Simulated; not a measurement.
Method: DFT PBE, scalar-relativistic, plane waves, PAW. Settings: cutoff 420 eV, Γ-centred meshes spaced at most about 0.3 Å⁻¹, and about 0.25 Å⁻¹ or finer for metals (2π included), Gaussian smearing. No spin polarisation in the final relaxations.

All energies are static (0 K, no zero-point motion).

Two relaxed structures of Cu5Sn:

A.

```cif
data_structure
_symmetry_space_group_name_H-M 'P-6m2'
_symmetry_Int_Tables_number 187
_cell_length_a 2.8601
_cell_length_b 2.8601
_cell_length_c 12.4368
_cell_angle_alpha 90.000
_cell_angle_beta 90.000
_cell_angle_gamma 120.000
_cell_volume 88.11
loop_
_atom_site_label
_atom_site_type_symbol
_atom_site_symmetry_multiplicity
_atom_site_Wyckoff_symbol
_atom_site_fract_x
_atom_site_fract_y
_atom_site_fract_z
_atom_site_occupancy
Cu1 Cu 2 h 0.33333 0.66667 0.80939 1
Cu2 Cu 1 d 0.33333 0.66667 0.50000 1
Cu3 Cu 2 i 0.66667 0.33333 0.34494 1
Sn1 Sn 1 e 0.66667 0.33333 0.00000 1
```

B.

```cif
data_structure
_symmetry_space_group_name_H-M 'P4/mmm'
_symmetry_Int_Tables_number 123
_cell_length_a 3.1047
_cell_length_b 3.1047
_cell_length_c 8.7861
_cell_angle_alpha 90.000
_cell_angle_beta 90.000
_cell_angle_gamma 90.000
_cell_volume 84.69
loop_
_atom_site_label
_atom_site_type_symbol
_atom_site_symmetry_multiplicity
_atom_site_Wyckoff_symbol
_atom_site_fract_x
_atom_site_fract_y
_atom_site_fract_z
_atom_site_occupancy
Cu1 Cu 2 g 0.00000 0.00000 0.20790 1
Cu2 Cu 2 h 0.50000 0.50000 0.35188 1
Cu3 Cu 1 b 0.00000 0.00000 0.50000 1
Sn1 Sn 1 c 0.50000 0.50000 0.00000 1
```

Question: Which is lower in energy, and by how much?

Answer: B is lower, by 179 meV/atom. A has Cu and Sn ordered on hcp sites, space group P-6m2 (No. 187), 14.7 Å³/atom and no gap on its mesh; B has space group P4/mmm (No. 123), 14.1 Å³/atom and no gap. Counting all near atoms (those within 1.25 times the shortest distance at each site; a plus sign parts nearer from farther groups; a slash parts the counts of unlike sites), A has Cu 3+9/6+6, Sn 12 and B has Cu 5+8/10+4/9+5, Sn 14. The denser one is the lower, and pressure would at first widen the difference. Even the lower one lies +0.09 eV/atom against the reference forms of the elements (uncorrected), so neither is stable at this level. In A, Cu on a site of symmetry 3m is surrounded by 3 Cu at 2.53 Å, 6 Cu at 2.86 Å and 3 Sn at 2.89 Å; Cu on a site of symmetry -6m2 has 6 Cu at 2.54 Å and 6 Cu at 2.86 Å; around Sn lie 6 Sn at 2.86 Å and 6 Cu at 2.89 Å; 1 more site not described. In B, Cu on a site of symmetry 4mm has 5 Cu at 2.53–2.57 Å, 4 Sn at 2.86 Å and 4 Cu at 3.10 Å; around Cu on a second site of symmetry 4mm lie 9 Cu at 2.53–2.60 Å, 1 Sn at 3.09 Å and 4 Cu at 3.10 Å; around Sn lie 8 Cu at 2.86 Å, 2 Cu at 3.09 Å and 4 Sn at 3.10 Å; 1 more site not described. Both come from invented guesses.

Cells relaxed within their symmetry can be saddle points.

Structure B is clearly the better of these two arrangements, and the probable reason is how each accommodates the large Sn atom. Both gather Sn into complete layers, but in A the close-packed layer forces six Sn–Sn contacts of 2.86 Å, short for metallic tin, while also stretching the Cu layers in plane. The square net in B relaxes these contacts to 3.10 Å, leaves only four of them and gives Sn more Cu neighbours.

B is also a strongly distorted bcc-type stacking, and Cu5Sn has the electron concentration at which the Hume-Rothery rules place the bcc β phases. Band filling may therefore contribute, though total energies alone cannot separate it from size strain.

The positive energy relative to the elements does not mean that copper and tin resist alloying, since real bronzes form readily. It more likely reflects the cost of concentrating Sn in layers, where known Cu-rich phases disperse it among Cu atoms.

Cost: of two of the runs behind this (PBE cell relaxation; inputs of 6 atoms), the shorter took 7.7 min of wall time and the longer 9.9 min, on one thread of Intel Xeon at 2.5 GHz (Skylake/Cascade Lake). Launch command: `dft run input.yaml --threads 1 --pin off --max-ram 2560MiB --backend cpu --events-out ev --progress --plain --runs-dir out`. The hosts were shared, so the times are rough. The program was a development build.
